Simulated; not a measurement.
The elements of this relaxed trial crystal are hidden behind letters.

```
lattice vectors (Å)
   4.2335    0.0000    0.0000
   0.0000    4.6790    0.0000
   0.0000    0.0000    7.0533
fractional positions
X 0.5000 0.0000 0.2191
X 0.5000 0.0000 0.7809
X 0.5000 0.5000 0.0000
Z 0.0000 0.0000 0.5000
Z 0.5000 0.0000 0.5000
```

Theory: DFT PBE, scalar-relativistic, plane waves, PAW. Plane waves to 420 eV, a 10×8×6 mesh through Γ for the 5-atom cell and 0.10 eV Gaussian smearing; no spin polarisation.

- Space group: Pmmm (No. 47)
- Conventional cell: a = 4.233 Å, b = 4.679 Å, c = 7.053 Å
- Volume per atom: 27.94 Å³
- Density: 3.70 g/cm³
- Energy over the elements: −0.23 eV/atom
- Gap on the 10×8×6 mesh of the 5-atom cell: 0 eV (a metal)

Energies are uncorrected and count from the elements' standard states at the same level.

Problem. X is a d-block element of period 5 and Z is a p-block element of period 2. Which elements are they?

Solution. X = Zr, Z = F, so the formula is Zr3F2. Density times volume gives a mean mass of 3.70 × 27.94/1.6605 = 62.3 u per atom, and this set has 62.3 u. Around Zr on a site of symmetry mm2 lie 1 F at 1.98 Å, 2 Zr at 2.80 Å, 2 F at 2.90 Å and 1 Zr at 3.09 Å; around Zr on a site of symmetry mmm lie 4 Zr at 2.80 Å; F on its first site has 2 F at 2.12 Å (long contacts); 1 more site not described. Other sets within the hints have nearly the same mass, so mass alone doesn't settle it; this one was computed.

The cell is a metal run without spin; a magnetic state may lie lower. Symmetry constrained the relaxation, so the result can be a saddle point. Another cell of Zr3F2 relaxed alike, in R32, lies 0.79 eV/atom lower, so this cell isn't the stable form at this level.

Wall times with 5 atoms in the input, where recorded: PBE single point (2 runs), 8 to 49 s each; PBE cell relaxation (3 runs), 2.6 to 6.4 min each. They ran on one thread of Intel Xeon Platinum 8259CL (Skylake/Cascade Lake). Launch command: `dft run input.yaml --threads 1 --pin off --max-ram 2560MiB --backend cpu --events-out ev --progress --plain --runs-dir out`. Each time covers all that its run computed. The hosts were shared, and the program was a development build.
